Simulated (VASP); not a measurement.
Wanted: the native input for a VASP 6.6.1 run.

- Task: single point
- Functional: PBE
- Potentials or basis: VASP PAW PBE potentials, release 64 (Ga_d, As)
- Cutoff: 520 eV
- k mesh: 6 × 6 × 4
- Occupations: gaussian, width 0.1 eV
- Spin: no spin polarisation
- Dipole correction: no
- Further INCAR settings: ALGO = Normal; EDIFF = 1e-06; NBANDS = 26

The structure of GaAs lies in POSCAR:

```
GaAs
1.0
    3.7663778773      0.0000000000      0.0000000000
    0.0000000000      3.7663778773      0.0000000000
    0.0000000000      0.0000000000      6.9153045537
Ga As
2 2
Direct
    0.5000000000      0.0000000000      0.0000000000
    0.0000000000      0.5000000000      0.5000000000
    0.0000000000      0.0000000000      0.2500000000
    0.0000000000      0.0000000000      0.7500000000
```

The cell was built by a generator and needn't be a form met in nature.

These files were run (other wordings do the same):

INCAR

```
SYSTEM = GaAs
PREC = Accurate
ENCUT = 520
EDIFF = 1E-6
ISMEAR = 0
SIGMA = 0.1
LREAL = .FALSE.
LASPH = .TRUE.
NELM = 100
ALGO = Normal
ISIF = 2
LWAVE = .FALSE.
LCHARG = .FALSE.
GGA = PE
NBANDS = 26
```

KPOINTS

```
regular mesh
0
G
  6 6 4
  0 0 0
```

Potentials or basis: VASP PAW PBE potentials, release 64 (Ga_d, As).

Launch:

```console
$ cat potpaw_PBE.64/Ga_d/POTCAR potpaw_PBE.64/As/POTCAR > POTCAR
$ mpirun -np 1 vasp_std > vasp.out
```

Results of the run:

```json
{
  "Pressure": "0.2 GPa",
  "Band gap on the k mesh": "none (metal or under the smearing width)"
}
```

It took 40 s on 1 thread of AMD EPYC 7R43 64-Core Processor (Zen 3), with other jobs on the host, peak memory 0.19 GiB.
